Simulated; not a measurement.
Relaxed sheet of Sc$_{2}$NF$_{2}$ (a trial structure of the M2XT2 hcp type), cell area A = 8.375 Å²:

```yaml
crystal:
  lattice:
    - [3.10984, 0.00000, 0.00000]
    - [-1.55492, 2.69320, 0.00000]
    - [0.00000, 0.00000, 34.00000]
  periodic: [true, true, false]
  atoms:
    - { symbol: Sc, position: [0.33333, 0.66667, 0.53748] }
    - { symbol: Sc, position: [0.66667, 0.33333, 0.46252] }
    - { symbol: N, position: [0.00000, 0.00000, 0.50000] }
    - { symbol: F, position: [0.00000, 0.00000, 0.57540] }
    - { symbol: F, position: [0.00000, 0.00000, 0.42460] }
```

Computed with DFT PBE+D3(BJ), scalar-relativistic, plane waves, PAW. Plane waves to 420 eV, a k mesh through Γ of 15×15×1 on the computed 5-atom cell and Gaussian smearing (0.10 eV); no spin polarisation. No periodic images along c.

Under strain along x with y held, atoms relaxed, stress positive in compression; ΔE is the free energy at this smearing, of which the stress is the derivative:

| strain (%) | σxx (N/m) | σyy (N/m) | ΔE (meV/cell) | thickness (Å) |
| --- | --- | --- | --- | --- |
| -2 | 3.977 | 1.250 | 20.50 | 5.146 |
| +2 | -3.533 | -1.146 | 18.68 | 5.109 |

(1) Which in-plane elastic constants follow from the stresses?

(2) Do the energies agree?

(3) The unstrained thickness between the outer atoms is 5.127 Å. How does it respond?

Spin polarisation was left out, and a magnetic state may lie lower.

## Answers

(1) Central differences over Δε = 0.04 give C11 = 187.8 N/m from the stress along the strain and C12 = 59.9 N/m from the stress across it. The sheet is hexagonal, so C22 = C11: Poisson's ratio is C12/C11 = 0.32, Young's modulus (C11² − C12²)/C11 = 169 N/m and the shear modulus (C11 − C12)/2 = 63.9 N/m.

(2) The second difference [ΔE(−ε) + ΔE(+ε)]/(A·ε²) = (20.50 + 18.68) meV/(8.375 Å² × 0.0004) × 16.02 N/m per eV/Å² = 187.4 N/m should equal C11 = 187.8 N/m; they differ by 0.2 %, so the two routes agree. The stress in compression and in tension differ in size because of the third-order constants.

(3) d ln t/dε = (5.109 − 5.146)/(5.127 × 0.04) = -0.18: the sheet thins as it is stretched, as its bonds turn towards the plane.

Wall-clock times with 5 atoms in the input, where recorded: PBE+D3(BJ) cell relaxation, 41 s; PBE+D3(BJ) relaxation (3 runs), 74 s to 1.8 min each. They ran on one thread (processor not recorded). The times give a sense of scale, and aren't a controlled comparison. The program was a development build.
